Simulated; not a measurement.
CsBr in the rocksalt structure was relaxed with 5 functionals in a PAW code, cell and atoms free, the symmetry of the start kept (meshes: PBE 6×6×6, r2SCAN 6×6×6, PBEsol 6×6×6, LDA 6×6×6, HSE06 4×4×4). Spin-unpolarised throughout. Whether this structure exists isn't addressed.

The PBE result:
```
Cs Br
1.0
     0.00000    3.69524    3.69524
     3.69524    0.00000    3.69524
     3.69524    3.69524    0.00000
Cs Br
1 1
Cartesian
  0.0000 0.0000 0.0000
  3.6952 3.6952 3.6952
```

Space group Fm-3m (No. 225), cubic; a = 7.390 Å in the conventional setting, 50.46 Å³ an atom. Cs is surrounded by 6 Br at 3.70 Å; Br is surrounded by 6 Cs at 3.70 Å.

Task: Order the functionals by the relaxed volume, smallest first.
A. r2SCAN
B. HSE06
C. PBEsol
D. LDA
E. PBE

Result: D (43.34 Å³/atom), C (46.53 Å³/atom), A (48.91 Å³/atom), B (49.66 Å³/atom), E (50.46 Å³/atom).

Task: How does the cell change with PBEsol?

Result: a = 7.194 Å; the volume differs by -7.8 % from PBE's. Cs is surrounded by 6 Br at 3.60 Å; Br is surrounded by 6 Cs at 3.60 Å.

Task: How does the cell change with LDA?

Result: a = 7.025 Å; the volume differs by -14.1 % from PBE's. Around Cs lie 6 Br at 3.51 Å; around Br lie 6 Cs at 3.51 Å.

Task: Held at the r2SCAN cell, what mean stress do LDA and PBE find, and does its sign point to their own minimum?

Result: Yes. LDA -1.45 GPa, and its relaxed volume is -11.4 % from r2SCAN's; PBE +0.35 GPa, and its relaxed volume is +3.2 % from r2SCAN's. Compression counts positive, so a positive stress asks for a larger cell.

Wall times with 2 atoms in the input: LDA single point, 1.9 s; PBE band structure, 3.1 s; PBE relaxation, 5.7 s; PBEsol relaxation, 6.4 s; LDA relaxation, 7.3 s; r2SCAN relaxation, 15 s; HSE06 relaxation, 90 s. They ran on 2 threads (processor not recorded). This isn't a like-for-like benchmark. The program was a development build.
